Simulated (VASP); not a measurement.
# HgSe (Fm-3m) in VASP: settings compared

One crystal, HgSe, is run at these levels: PBE, HSE06; tasks: single point.

Everything below comes from runs of VASP 6.6.1. Logs are shortened: lines on timing, memory, paths and dates and some standing lists are left out, and cuts for length are marked.

## Step 1: The crystal as given

The structure is cubic, space group Fm-3m (No. 225). Conventional cell: a = 5.739 Å, b = 5.739 Å, c = 5.739 Å, α = 90.00°, β = 90.00°, γ = 90.00°. Hg (site symmetry m-3m) has 6 Se at 2.87 Å as nearest neighbours. Se (site symmetry m-3m) is surrounded by 6 Hg at 2.87 Å.

The cell was built by a generator and needn't be a form met in nature.

## Step 2: Single point, PBE

INCAR

```
  ALGO = Normal
  EDIFF = 1E-6
  ENCUT = 520
  GGA = PE
  ISIF = 2
  ISMEAR = -1
  LASPH = T
  LCHARG = T
  LELF = T
  LREAL = F
  LVHAR = T
  LWAVE = F
  NBANDS = 16
  NELM = 100
  PREC = Accurate
  SIGMA = 0.02
```

KPOINTS

```
k-points
0
Gamma
  6 6 6
```

POSCAR

```
HgSe
1.0
    0.0000000000      2.8693166983      2.8693166983
    2.8693166983      0.0000000000      2.8693166983
    2.8693166983      2.8693166983      0.0000000000
Hg Se
1 1
Direct
    0.0000000000      0.0000000000      0.0000000000
    0.5000000000      0.5000000000      0.5000000000
```

Potentials or basis: VASP PAW PBE potentials, release 64 (Hg, Se).

Command:

```console
cat potpaw_PBE.64/Hg/POTCAR potpaw_PBE.64/Se/POTCAR > POTCAR
mpirun -np 1 vasp_std > vasp.out
```

OUTCAR:

```text
EDIFF = 1E-6
   ENCUT = 520
   GGA = PE
   ISIF = 2
   ISMEAR = -1
   LASPH = T
   LREAL = F
   NELM = 100
   PREC = Accurate

 ion  position               nearest neighbor table
   1  0.000  0.000  0.000-   2 2.87   2 2.87   2 2.87   2 2.87   2 2.87   2 2.87
   2  0.500  0.500  0.500-   1 2.87   1 2.87   1 2.87   1 2.87   1 2.87   1 2.87

  LATTYP: Found a face centered cubic cell.
 ALAT       =     5.7386333966

  Lattice vectors:

 A1 = (   0.0000000000,   2.8693166983,   2.8693166983)
 A2 = (   2.8693166983,   0.0000000000,   2.8693166983)
 A3 = (   2.8693166983,   2.8693166983,   0.0000000000)

Analysis of symmetry for initial positions (statically):
=====================================================================
 Subroutine PRICEL returns:
 Original cell was already a primitive cell.

 Routine SETGRP: Setting up the symmetry group for a
 face centered cubic supercell.

 Subroutine GETGRP returns: Found 48 space group operations
 (whereof 48 operations were pure point group operations)
 out of a pool of 48 trial point group operations.

The static configuration has the point symmetry O_h .

Analysis of symmetry for dynamics (positions and initial velocities):
=====================================================================
 Subroutine PRICEL returns:
 Original cell was already a primitive cell.

 Routine SETGRP: Setting up the symmetry group for a
 face centered cubic supercell.

 Subroutine GETGRP returns: Found 48 space group operations
 (whereof 48 operations were pure point group operations)
 out of a pool of 48 trial point group operations.

The dynamic configuration has the point symmetry O_h .

 Subroutine INISYM returns: Found 48 space group operations
 (whereof 48 operations are pure point group operations),
 and found     1 'primitive' translations

----------------------------------------------------------------------------------------

                                     Primitive cell

  volume of cell :      47.2460

  direct lattice vectors                    reciprocal lattice vectors
     0.000000000  2.869316698  2.869316698    -0.174257516  0.174257516  0.174257516
     2.869316698  0.000000000  2.869316698     0.174257516 -0.174257516  0.174257516
     2.869316698  2.869316698  0.000000000     0.174257516  0.174257516 -0.174257516

  length of vectors
     4.057826589  4.057826589  4.057826589     0.301822871  0.301822871  0.301822871

  position of ions in fractional coordinates (direct lattice)
     0.000000000  0.000000000  0.000000000
     0.500000000  0.500000000  0.500000000

  ion indices of the primitive-cell ions
   primitive index   ion index
                 1           1
                 2           2

----------------------------------------------------------------------------------------

 KPOINTS: k-points

Automatic generation of k-mesh.
 Grid dimensions read from file:
 generate k-points for:    6    6    6

 Generating k-lattice:

  Cartesian coordinates                     Fractional coordinates (reciprocal lattice)
    -0.029042919  0.029042919  0.029042919     0.166666667  0.000000000  0.000000000
     0.029042919 -0.029042919  0.029042919     0.000000000  0.166666667  0.000000000
     0.029042919  0.029042919 -0.029042919     0.000000000  0.000000000  0.166666667

  Length of vectors
     0.050303812  0.050303812  0.050303812

  Shift w.r.t. Gamma in fractional coordinates (k-lattice)
     0.000000000  0.000000000  0.000000000

 Subroutine IBZKPT returns following result:
 ===========================================

 Found     16 irreducible k-points:

 Following reciprocal coordinates:
            Coordinates               Weight
  0.000000  0.000000  0.000000      1.000000
  0.166667  0.000000  0.000000      8.000000
  0.333333  0.000000  0.000000      8.000000
  0.500000  0.000000  0.000000      4.000000
  0.166667  0.166667  0.000000      6.000000
  0.333333  0.166667  0.000000     24.000000
[... 8 lines left out ...]
 -0.333333  0.333333  0.166667     24.000000
 -0.333333  0.500000  0.166667     12.000000
   k-points           NKPTS =     16   k-points in BZ     NKDIM =     16   number of bands    NBANDS=     16
   number of dos      NEDOS =    301   number of ions     NIONS =      2
   total plane-waves  NPLWV =  27000
   dimension x,y,z NGX =    30 NGY =   30 NGZ =   30
   dimension x,y,z NGXF=    60 NGYF=   60 NGZF=   60
   ions per type =               1   1
   NGX,Y,Z   is equivalent  to a cutoff of  12.29, 12.29, 12.29 a.u.
   NGXF,Y,Z  is equivalent  to a cutoff of  24.58, 24.58, 24.58 a.u.
 SYSTEM =  unknown system
   PREC   = accura    normal or accurate (medium, high low for compatibility)
   ISTART =      0    job   : 0-new  1-cont  2-samecut
   ICHARG =      2    charge: 1-file 2-atom 10-const
   ISPIN  =      1    spin polarized calculation?
   LNONCOLLINEAR =      F non collinear calculations
   LSORBIT =      F    spin-orbit coupling
   LASPH  =      T    aspherical Exc in radial PAW
   ENCUT  =  520.0 eV  38.22 Ry    6.18 a.u.   7.54  7.54  7.54*2*pi/ulx,y,z
   NELM   =    100;   NELMIN=  2; NELMDL= -5     # of ELM steps
   EDIFF  = 0.1E-05   stopping-criterion for ELM
   LREAL  =      F    real-space projection
   EDIFFG = 0.1E-04   stopping-criterion for IOM
   NSW    =      0    number of steps for IOM
   IBRION =     -1    ionic relax: 0-MD 1-quasi-New 2-CG
   NFREE  =      0    steps in history (QN), initial steepest desc. (CG)
   ISIF   =      2    stress and relaxation
   ISYM   =      2    0-nonsym 1-usesym 2-fastsym
   POTIM  = 0.5000    time-step for ionic-motion
   TEBEG  =    0.0;   TEEND  =   0.0 temperature during run
   PSTRESS=    0.0 pullay stress
   NELECT =      18.0000    total number of electrons
   NUPDOWN=      -1.0000    fix difference up-down
   EMIN   =  10.00;   EMAX   =-10.00  energy-range for DOS
   EFERMI =   0.00;   METHOD = LEGACY
   ISMEAR =    -1;   SIGMA  =   0.02  broadening in eV -4-tet -1-fermi 0-gaus
   EFERMI_NEDOS =   21; number of points for ismear=-14 and -15
   IALGO  =     38    algorithm
   IMIX   =      4    mixing-type and parameters
     AMIX     =   0.40;   BMIX     =  1.00
     AMIX_MAG =   1.60;   BMIX_MAG =  1.00
  volume/ion in A,a.u.               =      23.62       159.42
  Fermi-wavevector in a.u.,A,eV,Ry     =   1.186799  2.242725 19.163696  1.408492
  Thomas-Fermi vector in A             =   2.322964
   LORBIT       =      0    0 simple, 1 ext, 2 COOP (PROOUT), +10 PAW based schemes
   GGA     = PE    functional components
   LHFCALC =     F    Hartree Fock is set to
   AEXX    =    0.0000 exact exchange contribution
   IVDW    =     0    specifies the selected vdW correction
   LEPSILON=     F    determine dielectric tensor
   LRPA    =     F    only Hartree local field effects (RPA)
 non-spin polarized calculation
  energy-cutoff  :      520.00
  volume of cell :       47.25
 maximum number of plane-waves:      1303
   NGX = 15   NGY = 15   NGZ = 15

 number of electron      18.0000002 magnetization

 Free energy of the ion-electron system (eV)
  ---------------------------------------------------
  ext. energy  EPLUGINS =         0.00000000
  ---------------------------------------------------
  free energy    TOTEN  =        -3.74612117 eV

  energy without entropy =       -3.74386718  energy(sigma->0) =       -3.74499418

 E-fermi :   2.8570     XC(G=0): -10.2128

 val. band max:        2.8364797120   @ k =  -0.1667   0.1667   0.0000
 cond. band min:       2.9155740542   @ k =  -0.3333   0.1667   0.0000
 fundamental gap:      0.0790943422
 Fermi energy:         2.8570187002

 k-point     1 :       0.0000    0.0000    0.0000
  band No.  band energies     occupation
      1     -10.6515      2.00000
      2      -3.5048      2.00000
      3      -3.5048      2.00000
      4      -3.4784      2.00000
      5      -3.4784      2.00000
      6      -3.4784      2.00000
[... 8 lines left out ...]
     15      12.7091      0.00000
     16      12.7103      0.00000

 k-point     2 :       0.1667    0.0000    0.0000
  band No.  band energies     occupation
      1     -10.4406      2.00000
      2      -3.6424      2.00000
      3      -3.6424      2.00000
      4      -3.5429      2.00000
      5      -3.4168      2.00000
      6      -3.4168      2.00000
[... 8 lines left out ...]
     15      12.9313      0.00000
     16      12.9313      0.00000

 k-point     3 :       0.3333    0.0000    0.0000
  band No.  band energies     occupation
      1      -9.9445      2.00000
      2      -3.8966      2.00000
      3      -3.8947      2.00000
      4      -3.8947      2.00000
      5      -3.2834      2.00000
      6      -3.2834      2.00000
[... 8 lines left out ...]
     15      14.1901      0.00000
     16      14.1901      0.00000

 k-point     4 :       0.5000    0.0000    0.0000
  band No.  band energies     occupation
      1      -9.6402      2.00000
      2      -4.2757      2.00000
      3      -4.0096      2.00000
      4      -4.0096      2.00000
      5      -3.2143      2.00000
      6      -3.2143      2.00000
[... 8 lines left out ...]
     15      15.4137      0.00000
     16      15.4137      0.00000

 k-point     5 :       0.1667    0.1667    0.0000
  band No.  band energies     occupation
      1     -10.3879      2.00000
      2      -3.8054      2.00000
      3      -3.5312      2.00000
      4      -3.4695      2.00000
      5      -3.4243      2.00000
      6      -3.4243      2.00000
[... 8 lines left out ...]
     15      15.0136      0.00000
     16      15.0136      0.00000

 k-point     6 :       0.3333    0.1667    0.0000
  band No.  band energies     occupation
      1     -10.0312      2.00000
      2      -3.9699      2.00000
      3      -3.6407      2.00000
      4      -3.6211      2.00000
      5      -3.3439      2.00000
      6      -3.2683      2.00000
[... 8 lines left out ...]
     15      14.9146      0.00000
     16      15.4201      0.00000

 k-point     7 :       0.5000    0.1667    0.0000
  band No.  band energies     occupation
      1      -9.6796      2.00000
      2      -4.0036      2.00000
      3      -3.8736      2.00000
      4      -3.8265      2.00000
      5      -3.2399      2.00000
      6      -3.1971      2.00000
[... 8 lines left out ...]
     15      15.7054      0.00000
     16      16.1149      0.00000

 k-point     8 :      -0.3333    0.1667    0.0000
  band No.  band energies     occupation
      1      -9.7486      2.00000
      2      -4.0821      2.00000
      3      -3.9562      2.00000
      4      -3.6681      2.00000
      5      -3.2663      2.00000
      6      -3.2016      2.00000
[... 8 lines left out ...]
     15      14.3981      0.00000
     16      15.8619      0.00000

 k-point     9 :      -0.1667    0.1667    0.0000
  band No.  band energies     occupation
      1     -10.1500      2.00000
      2      -3.8451      2.00000
      3      -3.8302      2.00000
      4      -3.5609      2.00000
      5      -3.3790      2.00000
      6      -3.2915      2.00000
[... 8 lines left out ...]
     15      14.2213      0.00000
     16      14.8422      0.00000

 k-point    10 :       0.3333    0.3333    0.0000
  band No.  band energies     occupation
      1      -9.9338      2.00000
      2      -3.7464      2.00000
      3      -3.6356      2.00000
      4      -3.3979      2.00000
      5      -3.2509      2.00000
      6      -3.2509      2.00000
[... 8 lines left out ...]
     15      16.6536      0.00000
     16      17.6406      0.00000

 k-point    11 :       0.5000    0.3333    0.0000
  band No.  band energies     occupation
      1      -9.7488      2.00000
      2      -3.6710      2.00000
      3      -3.5515      2.00000
      4      -3.4003      2.00000
      5      -3.1558      2.00000
      6      -3.0665      2.00000
[... 8 lines left out ...]
     15      16.4974      0.00000
     16      17.5159      0.00000

 k-point    12 :      -0.3333    0.3333    0.0000
  band No.  band energies     occupation
      1      -9.6503      2.00000
      2      -3.8485      2.00000
      3      -3.8103      2.00000
      4      -3.4630      2.00000
      5      -3.1986      2.00000
      6      -3.0882      2.00000
[... 8 lines left out ...]
     15      14.5270      0.00000
     16      17.4392      0.00000

 k-point    13 :       0.5000    0.5000    0.0000
  band No.  band energies     occupation
      1      -9.7794      2.00000
      2      -3.6873      2.00000
      3      -3.3618      2.00000
      4      -3.1183      2.00000
      5      -3.1183      2.00000
      6      -2.6439      2.00000
[... 8 lines left out ...]
     15      17.4805      0.00000
     16      17.4805      0.00000

 k-point    14 :       0.5000    0.3333    0.1667
  band No.  band energies     occupation
      1      -9.7816      2.00000
      2      -3.8587      2.00000
      3      -3.7732      2.00000
      4      -3.6020      2.00000
      5      -3.2392      2.00000
      6      -3.1597      2.00000
[... 8 lines left out ...]
     15      16.1329      0.00000
     16      16.8404      0.00000

 k-point    15 :      -0.3333    0.3333    0.1667
  band No.  band energies     occupation
      1      -9.6503      2.00000
      2      -3.9130      2.00000
      3      -3.6417      2.00000
      4      -3.5862      2.00000
      5      -3.1727      2.00000
      6      -3.0778      2.00000
[... 8 lines left out ...]
     15      14.6490      0.00000
     16      17.0692      0.00000

 k-point    16 :      -0.3333    0.5000    0.1667
  band No.  band energies     occupation
      1      -9.6864      2.00000
      2      -3.7055      2.00000
      3      -3.6237      2.00000
      4      -3.3756      2.00000
      5      -3.1182      2.00000
      6      -2.7793      2.00000
[... 8 lines left out ...]
     15      15.8971      0.00000
     16      17.4421      0.00000

------------------------ aborting loop because EDIFF is reached ----------------------------------------

  FORCE on cell =-STRESS in cart. coord.  units (eV):
  Direction    XX          YY          ZZ          XY          YZ          ZX
  --------------------------------------------------------------------------------------
  -------------------------------------------------------------------------------------
  Total        0.5213578      0.5213578      0.5213578     -0.0000000     -0.0000000      0.0000000
  in kB       17.6799500     17.6799500     17.6799500     -0.0000000     -0.0000000      0.0000000
  external PRESSURE =      17.6799500 kB  Pullay stress =       0.0000000 kB

 VOLUME and BASIS-vectors are now :
 -----------------------------------------------------------------------------
  energy-cutoff  :      520.00
  volume of cell :       47.25
      direct lattice vectors                 reciprocal lattice vectors
     0.000000000  2.869316698  2.869316698    -0.174257516  0.174257516  0.174257516
     2.869316698  0.000000000  2.869316698     0.174257516 -0.174257516  0.174257516
     2.869316698  2.869316698  0.000000000     0.174257516  0.174257516 -0.174257516

 POSITION                                       TOTAL-FORCE (eV/Angst)
 -----------------------------------------------------------------------------------
      0.00000      0.00000      0.00000         0.000000      0.000000      0.000000
      2.86932      2.86932      2.86932        -0.000000     -0.000000     -0.000000
 -----------------------------------------------------------------------------------
    total drift:                               -0.000000      0.000000      0.000000

  FREE ENERGIE OF THE ION-ELECTRON SYSTEM (eV)
  ---------------------------------------------------
  free  energy   TOTEN  =        -3.7461211730 eV

  energy  without entropy=       -3.7438671771  energy(sigma->0) =       -3.74499418
```

Run time: 6.8 s. Hardware: 1 thread of Intel Xeon 6975P-C (Granite Rapids), shared host; peak memory 0.16 GiB.

What came out:

| Item | Value |
| --- | --- |
| Free energy | -3.7461 eV |
| Pressure | 1.8 GPa |
| Band gap on the k mesh | none (metal or under the smearing width) |

## Step 3: Single point, HSE06

POSCAR is that of step 2.

INCAR.step1

```
SYSTEM = HgSe
ALGO = Normal ; EDIFF = 1E-5
ENCUT = 520 ; GGA = PE
ISIF = 2 ; ISMEAR = -1
LASPH = .TRUE. ; LCHARG = .FALSE.
LREAL = .FALSE. ; LWAVE = .TRUE.
NBANDS = 16 ; NELM = 60
PREC = Accurate ; SIGMA = 0.02
```

INCAR.step2

```
SYSTEM = HgSe
ALGO = Normal ; EDIFF = 1E-6
ENCUT = 520 ; GGA = PE
HFSCREEN = 0.2079 ; ISIF = 2
ISMEAR = -1 ; ISTART = 1
LASPH = .TRUE. ; LCHARG = .FALSE.
LHFCALC = .TRUE. ; LREAL = .FALSE.
LWAVE = .FALSE. ; NBANDS = 16
NELM = 60 ; PREC = Accurate
PRECFOCK = Normal ; SIGMA = 0.02
```

KPOINTS

```
k-points
0
G
  4 4 4
  0 0 0
```

Potentials or basis: VASP PAW PBE potentials, release 64 (Hg, Se).

Command:

```console
cat potpaw_PBE.64/Hg/POTCAR potpaw_PBE.64/Se/POTCAR > POTCAR
cp INCAR.step1 INCAR
mpirun -np 1 vasp_std > vasp.out
cp INCAR.step2 INCAR
mpirun -np 1 vasp_std > vasp.out
```

Run time: 3.8 min. Hardware: 1 thread of Intel Xeon 6975P-C (Granite Rapids), shared host; peak memory 0.28 GiB.

Results (log left out):

```
Free energy            : -4.8103 eV
Pressure               : 0.6 GPa
Band gap on the k mesh : none (metal or under the smearing width)
```

Levels at points of the mesh, in eV from the Fermi level:
| k point | band 6 | band 7 | band 8 | band 9 | band 10 | band 11 | band 12 | band 13 |
| --- | --- | --- | --- | --- | --- | --- | --- | --- |
| (0.00, 0.00, 0.00) | -7.79 | -1.29 | -1.29 | -1.29 | -0.92 | 9.89 | 9.89 | 9.89 |
| (0.50, 0.00, 0.00) | -7.53 | -6.04 | 0.00 | 0.00 | 3.30 | 5.50 | 5.71 | 5.71 |
| (0.50, 0.50, 0.00) | -6.83 | -5.01 | -2.82 | -2.82 | -1.94 | 6.62 | 10.43 | 11.26 |

Caveat: the k mesh is coarse (spacing up to 0.47 Å⁻¹), so the values aren't converged, least of all with exact exchange; the PAW data sets were made with another functional, which shifts forces and pressure a little. The run has no spin-orbit coupling, so splittings on Hg are missing.

## Step 4: Single point, PBE

INCAR

```
SYSTEM = HgSe
ALGO     = Normal         ! electronic algorithm
EDIFF    = 1E-6           ! SCF threshold, eV
ENCUT    = 520            ! plane-wave cutoff, eV
GGA      = PE             ! functional
ISIF     = 2              ! what is computed and relaxed
ISMEAR   = -1             ! smearing method
LASPH    = .TRUE.         ! aspherical terms in the spheres
LCHARG   = .FALSE.        ! write CHGCAR
LREAL    = .FALSE.        ! projectors in reciprocal space
LWAVE    = .FALSE.        ! write WAVECAR
NBANDS   = 16             ! bands
NELM     = 80             ! most SCF steps
PREC     = Accurate       ! precision mode
SIGMA    = 0.02           ! smearing width, eV
```

KPOINTS

```
k-points
0
G
  6 6 6
  0 0 0
```

POSCAR is that of step 3.

Command:

```console
cat potpaw_PBE.64/Hg/POTCAR potpaw_PBE.64/Se/POTCAR > POTCAR
mpirun -np 1 vasp_std > vasp.out
```

It took 7.1 s on 1 thread of Intel Xeon 6975P-C (Granite Rapids), shared host; peak memory 0.16 GiB.

The run converged. Its results:

```
Free energy            : -3.7461 eV
Pressure               : 1.8 GPa
Band gap on the k mesh : none (metal or under the smearing width)
```

Levels at points of the mesh, in eV from the Fermi level:
```
           k point  band 5  band 6  band 7  band 8  band 9  band 10  band 11  band 12  band 13  band 14
(0.00, 0.00, 0.00)   -6.34   -6.34   -1.26   -1.04   -1.04    -1.04     9.25     9.25     9.25     9.85
(0.50, 0.00, 0.00)   -6.07   -6.07   -5.11    0.20    0.20     2.86     4.58     5.18     5.18    11.57
(0.50, 0.50, 0.00)   -5.98   -5.50   -4.38   -2.42   -2.42    -2.09     6.19     9.44    10.23    10.23
```
